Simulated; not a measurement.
Input

```yaml
crystal:
  lattice:
    - [1.8799878575, 1.0854114956, 3.3276505507]
    - [-1.8799878575, 1.0854114956, 3.3276505507]
    - [0.0, -2.1708229912, 3.3276505507]
  atoms:
    - { symbol: As, position: [0.769512817, 0.769512817, 0.769512817] }
    - { symbol: As, position: [0.230487183, 0.230487183, 0.230487183] }
hamiltonian:
  xc: lda
  pseudopotentials:
    kind: paw
    paw:
      As: "pseudopotentials/As.paw"
basis:
  ecutwfc: 420
  fft_grid_basis: typed
kpoints:
  mp_grid: { grid: [10, 10, 10], shift: [0, 0, 0] }
magnetization:
  spin_polarized: false
scf:
  occupations: { method: fermi_dirac, width: 0.3 }
  lower_state_search: "off"
output:
  stress: true
  write_density: true
  write_potential: true
  elf: true
  volumetric_format: npy
```

Output

```
Warning: the record states the generating functional pbe (its physics header spells it `PBE`), which answers neither for hamiltonian.xc's functional nor for the lda family's — results may be inconsistent (PPs are generated against a specific XC)
band count auto-derived: 20 (N_el = 30.0; filled up to band 15; 19 by the electrons, moments and atoms)
Engine: dft, aarch64-unknown-linux-gnu
Pseudopotentials: kind: paw
Pseudopotential: As, paw, valence charge 15, recommended cutoff 420 eV (normal) 
Functional definition: SPW92
  exchange = slater_x
  correlation = pw_c
Crystal: 2 atoms, lattice volume = 40.742 Å³
Basis set: ecut = 420 eV, 773 PW (Γ)
Bands: 20, of which v1, the nominal top of the filled ones, is band 15 counted from 1 (14 counted from 0)
Symmetry: 12 space group operations
Space group: R-3m (ITA 166), of the structure as read, at distance tolerance 3.4e-5 Å
k-points: 116 of 1000
Non-local potential: As, projectors of the file, l = 0: 2, l = 1: 2, l = 2: 3, l = 3: 1
PAW form: soft (Blöchl's): semilocal exchange-correlation on the pseudo side does not see the compensation charge
PAW frozen core: As, regenerated for the run's functional, and the local potential with it (the file was generated under x = pbe(κ = 0.804, μ = 0.2195149727645171), c = pbe(β = 0.06672455060314922))
PAW one-centre angular grid: As, 590 points (default); XC on 64 Gauss nodes
Initial density: superposition of atomic densities (neutral atoms: chi_scale 0, normalization atom), corrected by the library's trained network
Initial wavefunctions: pseudopotential atomic-orbital guess
Functional: x = slater, c = lda
SCF iter   1: F=—  HF=-9547.403830 eV  |F-HF|=—  |Δ(HF+E_count)|=         —  Δρ=4.99e-3  dr2=4.80e-3  ethr=1.77e-3  ⟨swp⟩=5.0  Hψ=10026  notcnv=0
SCF iter   2: F=—  HF=-9547.402030 eV  |F-HF|=—  |Δ(HF+E_count)|=   1.80e-3  Δρ=2.91e-3  dr2=1.90e-3  ethr=1.60e-5  ⟨swp⟩=1.9  Hψ=3757  notcnv=0
SCF iter   3: F=—  HF=-9547.401355 eV  |F-HF|=—  |Δ(HF+E_count)|=   6.75e-4  Δρ=4.40e-4  dr2=8.83e-5  ethr=6.33e-6  ⟨swp⟩=2.3  Hψ=2834  notcnv=0
SCF iter   4: F=—  HF=-9547.401305 eV  |F-HF|=—  |Δ(HF+E_count)|=   4.98e-5  Δρ=1.26e-4  dr2=5.34e-6  ethr=2.94e-7  ⟨swp⟩=2.4  Hψ=3093  notcnv=0
SCF iter   5: F=—  HF=-9547.401303 eV  |F-HF|=—  |Δ(HF+E_count)|=   2.58e-6  Δρ=2.36e-5  dr2=3.58e-7  ethr=1.78e-8  ⟨swp⟩=2.2  Hψ=4162  notcnv=0
SCF iter   6: F=-9547.401303 eV  HF=-9547.401303 eV  |F-HF|=4.73e-8  |Δ(HF+E_count)|=  1.27e-10  Δρ=8.70e-6  dr2=3.31e-8  ethr=3.33e-10  ⟨swp⟩=8.4  Hψ=16432  notcnv=0
SCF 1 converged in 6 iterations: F = -9547.401303 eV  dr2 = 3.31e-8
SCF converged after 6 iterations
Free energy (F): -9547.401303 eV
Harris-Foulkes:  -9547.401303 eV  (|F-HF|=4.73e-8)
Internal energy: -9547.254525 eV  (E = F + TS)
E sigma→0 (E₀):  -9547.327914 eV
Entropy (-TS):   -0.146777 eV (-73.389 meV/atom)
Fermi energy:    11.208443 eV
--- Per-component energies (eV) ---
  E_band       = -454.335169
  E_kinetic    = 207.325462
  E_local      = -3223.720729  (includes V_loc(G=0)·N_el)
  E_nonlocal   = -1330.766229
  E_hartree    = 1798.675593
  E_xc         = -158.757088
  E_vxc        = -160.120567  (∫ρ·V_xc dr)
  E_paw        = -3506.242374  (= ΣΔE_a)
  E_vpaw       = 455.588272  (= ΣTr[D̂ρ^β])
  E_aug_tail   = 0.000017  (compensation charges beyond the density's cutoff)
  E_ewald      = -3337.919638
  E_core_change = 4.150460  (= ΣΔE_core)
  E_smearing   = -0.146777  (= −TS)
  E_closure    = 0.000000  (closes the sum)
  Σ components = -9547.401303   (vs F -9547.401303, Δ=0.00e0)
--- Stress (GPa, compression-positive) ---
       -0.029878       0.000000      -0.000000
        0.000000      -0.029878      -0.000000
       -0.000000      -0.000000       0.408759
  P = ⅓ Tr σ = 0.1163 GPa (1.163 kbar)
--- Band table (eV; the first three rows and the last of 116) ---
  k-point 0: bands = ["-25.1485", "-25.1485", "-25.0988", "-25.0988", "-25.0750", "-25.0287", "-25.0287", "-25.0213", "-24.9824", "-24.9824", "-4.0686", "5.7307", "8.8911", "9.1721", "9.1721", "13.4484", "14.4658", "14.4658", "17.8050", "17.8050"]
  k-point 1: bands = ["-25.1466", "-25.1452", "-25.0976", "-25.0967", "-25.0737", "-25.0303", "-25.0295", "-25.0231", "-24.9853", "-24.9845", "-3.9305", "5.1452", "8.9068", "9.1085", "9.3334", "13.5163", "14.1566", "14.2260", "17.1721", "17.7614"]
  k-point 2: bands = ["-25.1415", "-25.1360", "-25.0945", "-25.0906", "-25.0701", "-25.0348", "-25.0326", "-25.0276", "-24.9934", "-24.9902", "-3.5190", "3.8326", "8.8197", "8.9629", "9.7370", "13.1153", "13.4998", "13.5722", "17.0666", "17.8066"]
  k-point 115: bands = ["-25.1265", "-25.1265", "-25.0902", "-25.0902", "-25.0657", "-25.0340", "-25.0340", "-25.0293", "-25.0069", "-25.0069", "-2.3020", "0.7443", "9.5462", "9.5462", "10.6050", "11.6059", "11.6059", "12.8431", "19.8512", "22.3392"]
```

Launched by

```sh
dft run input.yaml --threads 2 --pin off --max-ram 5120MiB --backend cpu --events-out ev --progress --plain --runs-dir out
```

On 2 threads of Arm Neoverse V1 (shared host) this took about 3.2 s of wall time and 6.2 s of CPU time, with 0.34 GiB at the peak.
